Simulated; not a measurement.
## Structure relaxation of BaFe₃

Computed with DFT PBE, scalar-relativistic, plane waves, PAW. Cutoff 420 eV, Γ-centred k mesh, Gaussian smearing, collinear spin, first started from parallel moments.

The start puts BaFe₃ on the A15 structure type (Pm-3n, No. 223), with Ba in place of Si, Fe in place of Cr, at a guessed volume.

```
CELL_PARAMETERS angstrom
5.26263 0.00000 0.00000
0.00000 5.26263 0.00000
0.00000 0.00000 5.26263
ATOMIC_POSITIONS crystal
Ba 0.00000 0.00000 0.00000
Ba 0.50000 0.50000 0.50000
Fe 0.00000 0.50000 0.25000
Fe 0.00000 0.50000 0.75000
Fe 0.25000 0.00000 0.50000
Fe 0.75000 0.00000 0.50000
Fe 0.50000 0.75000 0.00000
Fe 0.50000 0.25000 0.00000
```

Cell and atoms relax at zero pressure; the relaxation can't lower the symmetry of the start.

Energies over the elements count from the elements' standard structures at the same level, with no empirical corrections.

(1) Which crystal results?

(2) What are its volume, energy, gap and moment?

Results:

(1) It keeps Pm-3n (No. 223). The result has the A15 structure. Conventional cell: a = 5.292 Å. Ba has 12 Fe at 2.96 Å; Fe is coordinated by 2 Fe at 2.65 Å, 4 Ba at 2.96 Å and 8 Fe at 3.24 Å.

```xyz
8
Lattice="5.2923 0.0000 0.0000 0.0000 5.2923 0.0000 0.0000 0.0000 5.2923" Properties=species:S:1:pos:R:3 pbc="T T T"
Ba    0.0000    0.0000    0.0000
Ba    2.6462    2.6462    2.6462
Fe    0.0000    2.6462    1.3231
Fe    0.0000    2.6462    3.9693
Fe    1.3231    0.0000    2.6462
Fe    3.9693    0.0000    2.6462
Fe    2.6462    3.9693    0.0000
Fe    2.6462    1.3231    0.0000
```

(2) The volume per atom is 18.53 Å³, the density is 6.83 g/cm³ and the energy over the elements is 1.11 eV/atom. The gap on the 8×8×8 mesh is 0 eV (a metal) and the net moment per atom is 2.03 μB. The largest site moment is 2.80 μB.

The final run used a 8×8×8 mesh on its 8-atom cell and 0.10 eV smearing. The k mesh leaves about 4 meV/atom of noise in metals. A structure relaxed within its symmetry needn't be a true minimum.

Cost: 2 runs of about 6.3 core-minutes in all, on Arm Neoverse V1 (shared hosts).